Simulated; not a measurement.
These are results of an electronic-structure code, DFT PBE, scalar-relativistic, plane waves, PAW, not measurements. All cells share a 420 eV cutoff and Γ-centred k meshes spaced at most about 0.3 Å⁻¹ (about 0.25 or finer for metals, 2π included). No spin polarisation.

Temperature and zero-point effects are left out.

**Question.** Which of these relaxed structures of SiB5 is the lowest in energy?
1. Space group C2/m (No. 12), monoclinic, a = 8.639 Å, b = 5.974 Å, c = 5.160 Å, β = 125.7°. Si is surrounded by 7 B at 2.09–2.18 Å; B on a site of symmetry m is surrounded by 5 B at 1.69–1.80 Å and 1 Si at 2.17 Å; B on a site of symmetry 1 is surrounded by 5 B at 1.72–1.93 Å and 1 Si at 2.18 Å; around B on a second site of symmetry 1 lie 4 B at 1.70–1.84 Å and 2 Si at 2.09–2.11 Å.
2. Space group P-6m2 (No. 187), hexagonal, a = 2.831 Å, c = 7.363 Å. Around Si lie 2 B at 2.04 Å; B on a site of symmetry 3m is surrounded by 7 B at 1.79–1.87 Å; around B on a second site of symmetry 3m lie 1 B at 1.64 Å, 3 B at 1.79 Å and 1 Si at 2.04 Å; around B on a site of symmetry -6m2 lie 2 B at 1.64 Å and 6 B at 1.87 Å.

**Answer.** 1. The other, cell 2, lies 154 meV/atom higher. Counting B atoms around Si (those within 1.25 times the shortest such distance or 1.15 times the sum of covalent radii, 1.27 where that leaves under three): cell 1 has Si 7; cell 2 has Si 2. Cell 1 holds B–B bonds in all directions (shortest 1.69 Å); cell 2 holds B–B nets (shortest 1.64 Å). Both come from invented guesses. Even the lowest of the cells shown lies +0.12 eV/atom against the elements.

Cells relaxed within their symmetry can be saddle points. Some candidate types were left out of the draw beforehand, so a known form may be missing.
